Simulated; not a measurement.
Band structure of TiH2

```
Ti H
1.0
     0.00000    2.21191    2.21191
     2.21191    0.00000    2.21191
     2.21191    2.21191    0.00000
Ti H
1 2
Direct
  0.00000 0.00000 0.00000
  0.25000 0.25000 0.25000
  0.75000 0.75000 0.75000
```

Atom numbers follow the list: Ti1, H2, H3.

The cell was built from the fluorite type and relaxed in the same program, and has space group Fm-3m; it needn't be a known or the stable phase.

All numbers below come from an electronic-structure code, DFT, PBE, all-electron LAPW, scalar-relativistic.

Settings: a Γ-centred 12×12×12 k mesh, Fermi–Dirac smearing of 0.08 eV, basis error target 1 meV/atom, no spin polarisation.

Points in fractions of the reciprocal vectors of this cell: Γ (0, 0, 0), X (0.5, 0, 0.5), U (0.625, 0.25, 0.625), K (0.375, 0.375, 0.75), L (0.5, 0.5, 0.5), W (0.5, 0.25, 0.75). The path joins them by straight lines in the order Γ–X–U–K–Γ–L–W–X; legs that retrace an earlier one aren't tabulated. Energies are in eV from the Fermi level.

Is there a gap?

None at this level of theory (metallic, semimetallic, or a small gap that the functional closes).

List the levels between -14 and 1 eV at the symmetry points.


Γ: -10.54, -0.26 (×3), 0.48
X: -5.96, -5.24, -3.00
U: -5.98, -5.40, -2.25
K: -5.98, -5.40, -2.25
L: -7.31, -5.18, -0.15 (×2)
W: -5.65 (×2), -2.07, 0.97

Time and hardware: the run behind this (3 atoms in its input) needed 11 s of wall time on one thread of Arm Neoverse V1, with a peak memory of 0.29 GiB. The command was `dft run input.yaml --threads 1 --pin off --max-ram 3072MiB --backend cpu --events-out ev --progress --plain --runs-dir out`. The host was shared, so the time is rough. The program was a development build.
